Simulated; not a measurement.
Input and output for LuP (rocksalt type): DFT, PBE, norm-conserving pseudopotentials, the program's default files, scalar-relativistic. This run: the series' base cell.

The cell comes from a relaxation on PAW files under the same functional, begun from a prototype that needn't be the stable phase.

Command: `dft run input.yaml --threads 1 --pin off --max-ram 2048MiB --backend cpu --events-out ev --progress --plain --runs-dir out` It took 5.9 s on 1 thread of AMD EPYC 9R45 96-Core Processor (Zen 5), on a shared host, peak memory 0.62 GiB.

```yaml
crystal:
  lattice:
    - [0.0, 2.7625605335, 2.7625605335]
    - [2.7625605335, 0.0, 2.7625605335]
    - [2.7625605335, 2.7625605335, 0.0]
  atoms:
    - { symbol: Lu, position: [0.0, 0.0, 0.0] }
    - { symbol: P, position: [0.5, 0.5, 0.5] }
kpoints:
  mp_grid: { grid: [14, 14, 14] }
scf:
  occupations: { method: fermi_dirac, width: 0.1 }
hamiltonian:
  xc: pbe
  pseudopotentials: { kind: nc }
output:
  forces: true
  stress: true
  eigenvalues: true
```

Output:

```
Engine: dft
Pseudopotentials: kind: nc
Pseudopotential: Lu, nc, valence charge 25, recommended cutoff 1360.569312 eV (normal), Lu.nc.paw (PseudoDojo's, or run here from an input of PseudoDojo's: the run reads no file of this project's for it)
Pseudopotential: P, nc, valence charge 5, recommended cutoff 598.650497 eV (normal), P.nc.paw
Functional definition: PBE
  parameter kappa = 0.804
  parameter beta = 0.06672455060314922
  exchange = pbe_x(kappa = kappa, mu = beta*pi^2/3)
  correlation = pbe_c(beta = beta)
Crystal: 2 atoms, lattice volume = 42.166 Å³
Basis set: ecut = 1360.569312 eV, 4909 PW (Γ), exchange–correlation on 96×96×96 points (8 copies of the dense FFT grid, shifted against one another)
Bands: 19, of which v1, the nominal top of the filled ones, is band 15 counted from 1 (14 counted from 0)
Symmetry: 48 space group operations
Space group: Fm-3m (ITA 225), of the structure as read, at distance tolerance 3.5e-5 Å
k-points: 104 of 2744
Non-local potential: Lu, projectors of the file, l = 0: 2, l = 1: 2, l = 2: 2, l = 3: 2
Non-local potential: P, projectors of the file, l = 0: 2, l = 1: 2, l = 2: 2
Initial density: superposition of atomic densities (chi_scale 0.1, normalization cell, long waves kept (reshape's long-wave potential 0.00 eV rms))
Initial wavefunctions: pseudopotential atomic-orbital guess
Functional: x = pbe(κ = 0.804, μ = 0.2195149727645171), c = pbe(β = 0.06672455060314922)
SCF iter   1: F=—  HF=-6898.912418 eV  |F-HF|=—  |Δ(HF+E_count)|=         —  Δρ=2.84e-2  dr2=3.86e-1  ethr=3.10e-3  ⟨swp⟩=5.6  Hψ=9957  notcnv=0
preconditioner: auto → Kerker (q_TF=auto, 2.578 Å⁻¹)  [metal: Δε(μ)=0.120 eV  Ē_g=12.941 eV  σ=0.100 eV  W_gap=0.28  n_scr=14 (ndim 8)  ℏωp=30.3 eV  f_vac=0.000  D(μ)=0.18/eV (n_scr^D=0)]
SCF iter   2: F=—  HF=-6898.873876 eV  |F-HF|=—  |Δ(HF+E_count)|=   3.85e-2  Δρ=1.79e-2  dr2=1.46e-1  ethr=1.29e-3  ⟨swp⟩=1.3  Hψ=2847  notcnv=0
SCF iter   3: F=—  HF=-6898.864531 eV  |F-HF|=—  |Δ(HF+E_count)|=   9.35e-3  Δρ=2.52e-3  dr2=1.92e-3  ethr=4.85e-4  ⟨swp⟩=2.5  Hψ=3592  notcnv=0
SCF iter   4: F=—  HF=-6898.865895 eV  |F-HF|=—  |Δ(HF+E_count)|=   1.36e-3  Δρ=8.89e-4  dr2=2.50e-4  ethr=6.38e-6  ⟨swp⟩=2.1  Hψ=3796  notcnv=0
SCF iter   5: F=—  HF=-6898.865905 eV  |F-HF|=—  |Δ(HF+E_count)|=   9.50e-6  Δρ=3.92e-4  dr2=3.86e-5  ethr=8.32e-7  ⟨swp⟩=2.1  Hψ=3535  notcnv=0
SCF iter   6: F=—  HF=-6898.865729 eV  |F-HF|=—  |Δ(HF+E_count)|=   1.76e-4  Δρ=8.00e-5  dr2=2.68e-6  ethr=1.29e-7  ⟨swp⟩=2.7  Hψ=3561  notcnv=0
SCF iter   7: F=—  HF=-6898.865729 eV  |F-HF|=—  |Δ(HF+E_count)|=   6.03e-7  Δρ=2.38e-5  dr2=1.31e-7  ethr=8.94e-9  ⟨swp⟩=2.2  Hψ=3294  notcnv=0
SCF iter   8: F=-6898.865729 eV  HF=-6898.865729 eV  |F-HF|=2.36e-10  |Δ(HF+E_count)|=   2.45e-8  Δρ=1.70e-6  dr2=4.47e-10  ethr=3.33e-10  ⟨swp⟩=7.1  Hψ=10257  notcnv=0
SCF 1 converged in 8 iterations: F = -6898.865729 eV  dr2 = 4.47e-10
SCF converged after 8 iterations
Free energy (F): -6898.865729 eV
Harris-Foulkes:  -6898.865729 eV  (|F-HF|=2.36e-10)
Internal energy: -6898.858254 eV  (E = F + TS)
E sigma→0 (E₀):  -6898.861992 eV
Entropy (-TS):   -0.007475 eV (-3.738 meV/atom)
Fermi energy:    13.187577 eV
--- Per-component energies (eV) ---
  E_band       = 30.733388
  E_kinetic    = 4252.818550
  E_local      = -6904.236038  (includes V_loc(G=0)·N_el)
  E_nonlocal   = -1436.935588
  E_hartree    = 2495.639422
  E_xc         = -1067.667858
  E_vxc        = -872.193347  (∫ρ·V_xc dr)
  E_ewald      = -4238.476743
  E_smearing   = -0.007475  (= −TS)
  E_closure    = 0.000000  (closes the sum)
  Σ components = -6898.865729   (vs F -6898.865729, Δ=0.00e0)
--- Forces (eV/Å), atoms counted from 1 ---
  atom   1  Lu    -0.00000000     0.00000000    -0.00000000
  atom   2  P      0.00000000    -0.00000000     0.00000000
  max |Σ_I F_I| component: 1.64e-30 eV/Å
--- Stress (GPa, compression-positive) ---
       -0.188611      -0.000000      -0.000000
        0.000000      -0.188611      -0.000000
        0.000000      -0.000000      -0.188611
  P = ⅓ Tr σ = -0.1886 GPa (-1.886 kbar)
--- Band table (eV; the first three rows and the last of 104) ---
  k-point 0: bands = ["-42.5981", "-13.1942", "-13.1942", "-13.1942", "2.0938", "8.7515", "8.7515", "8.7515", "8.7768", "8.8487", "8.8487", "8.8487", "13.7502", "13.7502", "13.7502", "14.7979", "14.7979", "14.7979", "15.6304"]
  k-point 1: bands = ["-42.5978", "-13.2034", "-13.1952", "-13.1952", "2.1657", "8.7485", "8.7547", "8.7547", "8.7780", "8.8465", "8.8465", "8.8488", "13.1514", "13.3899", "13.3899", "14.9464", "14.9464", "15.0540", "16.0346"]
  k-point 2: bands = ["-42.5971", "-13.2290", "-13.1979", "-13.1979", "2.3753", "8.7395", "8.7642", "8.7642", "8.7813", "8.8404", "8.8404", "8.8490", "12.1129", "12.7718", "12.7718", "15.2443", "15.2443", "15.2920", "16.9241"]
  k-point 103: bands = ["-42.5910", "-13.3116", "-13.2913", "-13.2604", "3.8677", "8.7586", "8.7941", "8.8054", "8.8170", "8.8339", "8.8341", "8.8582", "10.3590", "10.6250", "10.6701", "15.7822", "16.7729", "17.0162", "18.9183"]
```

Next run (volume at 0.95 of the series' base cell), as changes to the input before:

```diff
   lattice:
-    - [0.0, 2.7625605335, 2.7625605335]
-    - [2.7625605335, 0.0, 2.7625605335]
-    - [2.7625605335, 2.7625605335, 0.0]
+    - [0.0, 2.7157284264, 2.7157284264]
+    - [2.7157284264, 0.0, 2.7157284264]
+    - [2.7157284264, 2.7157284264, 0.0]
   atoms:
```

Results part of the output:

```
SCF 1 converged in 7 iterations: F = -6898.837301 eV  dr2 = 9.63e-8
SCF converged after 7 iterations
Free energy (F): -6898.837301 eV
Harris-Foulkes:  -6898.837301 eV  (|F-HF|=5.50e-8)
Internal energy: -6898.829296 eV  (E = F + TS)
E sigma→0 (E₀):  -6898.833299 eV
Entropy (-TS):   -0.008004 eV (-4.002 meV/atom)
Fermi energy:    13.979169 eV
--- Per-component energies (eV) ---
  E_band       = 58.273251
  E_kinetic    = 4252.660033
  E_local      = -6787.012104  (includes V_loc(G=0)·N_el)
  E_nonlocal   = -1434.789675
  E_hartree    = 2450.357268
  E_xc         = -1068.476527
  E_vxc        = -873.315121  (∫ρ·V_xc dr)
  E_ewald      = -4311.568291
  E_smearing   = -0.008004  (= −TS)
  E_closure    = 0.000000  (closes the sum)
  Σ components = -6898.837301   (vs F -6898.837301, Δ=0.00e0)
--- Forces (eV/Å), atoms counted from 1 ---
  atom   1  Lu    -0.00000000     0.00000000    -0.00000000
  atom   2  P      0.00000000     0.00000000     0.00000000
  max |Σ_I F_I| component: 1.96e-30 eV/Å
--- Stress (GPa, compression-positive) ---
        4.703672      -0.000000       0.000000
        0.000000       4.703672       0.000000
        0.000000       0.000000       4.703672
  P = ⅓ Tr σ = 4.7037 GPa (47.037 kbar)
--- Band table (eV; the first three rows and the last of 104) ---
  k-point 0: bands = ["-41.6051", "-12.2105", "-12.2105", "-12.2105", "2.6791", "9.7257", "9.7257", "9.7257", "9.7689", "9.8486", "9.8486", "9.8486", "14.6656", "14.6656", "14.6656", "15.5704", "15.5704", "15.5704", "16.4641"]
  k-point 1: bands = ["-41.6048", "-12.2220", "-12.2117", "-12.2117", "2.7573", "9.7215", "9.7293", "9.7293", "9.7703", "9.8459", "9.8459", "9.8487", "14.0230", "14.2566", "14.2566", "15.7332", "15.7332", "15.8762", "16.9139"]
  k-point 2: bands = ["-41.6038", "-12.2542", "-12.2150", "-12.2150", "2.9853", "9.7081", "9.7401", "9.7401", "9.7741", "9.8387", "9.8387", "9.8490", "12.9502", "13.5876", "13.5876", "16.0478", "16.0478", "16.1512", "17.8716"]
  k-point 103: bands = ["-41.5956", "-12.3561", "-12.3308", "-12.2928", "4.5820", "9.7262", "9.7800", "9.7956", "9.8170", "9.8278", "9.8281", "9.8545", "11.1088", "11.3880", "11.4157", "16.6526", "17.7807", "17.9512", "20.0022"]
```

Next run (volume at 0.4 of the series' base cell), as changes to the input before:

```diff
   lattice:
-    - [0.0, 2.7157284264, 2.7157284264]
-    - [2.7157284264, 0.0, 2.7157284264]
-    - [2.7157284264, 2.7157284264, 0.0]
+    - [0.0, 2.0354720045, 2.0354720045]
+    - [2.0354720045, 0.0, 2.0354720045]
+    - [2.0354720045, 2.0354720045, 0.0]
   atoms:
```

Command: `dft run input.yaml --threads 1 --pin off --max-ram 2048MiB --backend cpu --events-out ev --progress --plain --runs-dir out` It took 2.9 s on 1 thread of AMD EPYC 9R45 96-Core Processor (Zen 5) (shared host), peak memory 0.44 GiB.

Results part of the output:

```
SCF 1 converged in 7 iterations: F = -6883.007833 eV  dr2 = 8.82e-9
SCF converged after 7 iterations
Free energy (F): -6883.007833 eV
Harris-Foulkes:  -6883.007833 eV  (|F-HF|=8.08e-9)
Internal energy: -6882.998032 eV  (E = F + TS)
E sigma→0 (E₀):  -6883.002933 eV
Entropy (-TS):   -0.009800 eV (-4.900 meV/atom)
Fermi energy:    35.824187 eV
--- Per-component energies (eV) ---
  E_band       = 692.395389
  E_kinetic    = 4232.489324
  E_local      = -4554.694179  (includes V_loc(G=0)·N_el)
  E_nonlocal   = -1355.468162
  E_hartree    = 1635.965927
  E_xc         = -1088.792974
  E_vxc        = -901.856137  (∫ρ·V_xc dr)
  E_ewald      = -5752.497969
  E_smearing   = -0.009800  (= −TS)
  E_closure    = 0.000000  (closes the sum)
  Σ components = -6883.007833   (vs F -6883.007833, Δ=0.00e0)
--- Forces (eV/Å), atoms counted from 1 ---
  atom   1  Lu    -0.00000000     0.00000000    -0.00000000
  atom   2  P     -0.00000000     0.00000000    -0.00000000
  max |Σ_I F_I| component: 5.06e-30 eV/Å
--- Stress (GPa, compression-positive) ---
      422.838213       0.000000      -0.000000
        0.000000     422.838213       0.000000
        0.000000       0.000000     422.838213
  P = ⅓ Tr σ = 422.8382 GPa (4228.382 kbar)
--- Band table (eV; the first three rows and the last of 104) ---
  k-point 0: bands = ["-20.2660", "9.8354", "9.8354", "9.8354", "20.7268", "30.8919", "30.8919", "30.8919", "31.4701", "32.0205", "32.0205", "32.0205", "34.0956", "34.0956", "34.0956", "36.5095", "36.5095", "40.1674", "40.1674"]
  k-point 1: bands = ["-20.2461", "9.5727", "9.8148", "9.8148", "21.0837", "30.8531", "30.8774", "30.8774", "31.4361", "31.9600", "31.9600", "32.0214", "33.8771", "34.2417", "34.2417", "35.9823", "35.9823", "40.1651", "41.0947"]
  k-point 2: bands = ["-20.1899", "8.9037", "9.7580", "9.7580", "22.0175", "30.7153", "30.8309", "30.8309", "31.3556", "31.8380", "31.8380", "32.0239", "33.4050", "34.0350", "34.0350", "35.8074", "35.8074", "40.1098", "43.0484"]
  k-point 103: bands = ["-19.7211", "7.2952", "7.7231", "8.2947", "24.4698", "30.0733", "31.1326", "31.4316", "31.6763", "31.6922", "31.7651", "31.9759", "32.0470", "33.1247", "33.1301", "40.8097", "42.3373", "43.4674", "46.3489"]
```

Spin–orbit coupling is left out, which matters for the heavy atoms. The norm-conserving files are those that the library serves for this functional. The structure type is held throughout; the real material can change phase at far lower pressure.
